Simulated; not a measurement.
GaN in the h-MgO structure, relaxed with r2SCAN, was run in a plane-wave code under altered settings. All numbers are computed, without spin polarisation but where a row says otherwise.

```xyz
4
Lattice="3.3000 0.0000 0.0000 -1.6500 2.8579 0.0000 0.0000 0.0000 4.7559" Properties=species:S:1:pos:R:3 pbc="T T T"
Ga    0.0000    1.9053    1.1890
Ga    1.6500    0.9526    3.5669
N     1.6500    0.9526    1.1890
N     0.0000    1.9053    3.5669
```

The base run's other keys:
```yaml
kpoints:
  mp_grid: { grid: [6, 6, 4] }
hamiltonian:
  xc: pbesol
scf:
  occupations: { method: fixed }
  n_extra_bands: 5
```

It takes 6 iterations with 915 plane waves at 420 eV and 21 k points, and leaves a mean stress of +0.07 GPa. The gap over this mesh is 1.400 eV. It ran on 4 threads of Arm Neoverse N1, with other jobs on the host.

Outcomes, with energy and stress as changes against the base:
```tsv
setting	outcome	ΔF (meV/atom)	Δ mean stress (GPa)	gap on the mesh (eV)	iterations	wall time
scf.occupations: fermi_dirac 0.001	converged	0.0	0.00	1.400	6	0.82 s
scf.occupations: gaussian 0.001	converged	0.0	0.00	1.400	6	0.83 s
basis.ecutwfc: 900	converged	-3.8	0.00	1.401	7	2.4 s
scf.mixing.preconditioner: kerker	converged	0.0	0.00	1.400	7	0.86 s
scf.mixing.preconditioner: none	converged	0.0	0.00	1.400	6	0.82 s
basis.ecutwfc: 300	converged, warned	+193	+1.38	1.374	7	0.72 s
scf.occupations: fermi_dirac 0.05	converged	0.0	0.00	1.400	6	0.82 s
scf.occupations: fermi_dirac 0.5	converged	-8.0	+0.79	1.412	7	0.89 s
scf.occupations: cold 0.05	converged	0.0	0.00	1.400	6	0.88 s
scf.n_extra_bands: 1	converged	0.0	0.00	1.400	6	0.77 s
kpoints.mp_grid.grid: [3, 3, 3]	converged	+64	-0.07	1.377	6	0.56 s
hamiltonian.dispersion: d4	converged	-232	-3.15	1.400	6	0.99 s
basis.xc_grid: 1	converged	0.0	0.00	1.400	6	0.82 s
basis.ecutwfc: 160	converged, warned	+17663	+7.82	0.121	10	0.61 s
```
A dash marks a value that wasn't obtained or can't be compared. Stress is positive in compression. The base took 0.81 s.

- basis.ecutwfc: 300. 553 plane waves in place of 915. The free energy moves by +193 meV an atom, the mean stress by +1.38 GPa and the gap on the mesh by -0.026 eV (to 1.374). The basis is too small: these are errors of the cutoff. Warned: cutoff below recommended.
- kpoints.mp_grid.grid: [3, 3, 3]. The free energy moves by +64 meV an atom, the mean stress by -0.07 GPa (single components by up to 2.1) and the gap on the mesh by -0.023 eV (to 1.377). The mesh is too coarse.
- hamiltonian.dispersion: d4. The free energy moves by -232 meV an atom, the mean stress by -3.15 GPa and the gap on the mesh by 0.000 eV (to 1.400). D4, pair terms with charge-dependent coefficients and a three-body term, adds to energy, forces and stress after the SCF and leaves the bands alone.
- basis.ecutwfc: 160. 207 plane waves in place of 915. The free energy moves by +17663 meV an atom, the mean stress by +7.82 GPa (single components by up to 40.9) and the gap on the mesh by -1.279 eV (to 0.121). The basis is too small: these are errors of the cutoff. Warned: cutoff below recommended, metallic iterate.

Within 1 meV an atom, 0.1 GPa and 0.005 eV of the base stay: scf.occupations: fermi_dirac 0.001; scf.occupations: gaussian 0.001; scf.mixing.preconditioner: kerker; scf.mixing.preconditioner: none; scf.occupations: fermi_dirac 0.05; scf.occupations: cold 0.05; scf.n_extra_bands: 1; basis.xc_grid: 1.

The runs are scalar-relativistic, without spin-orbit coupling.
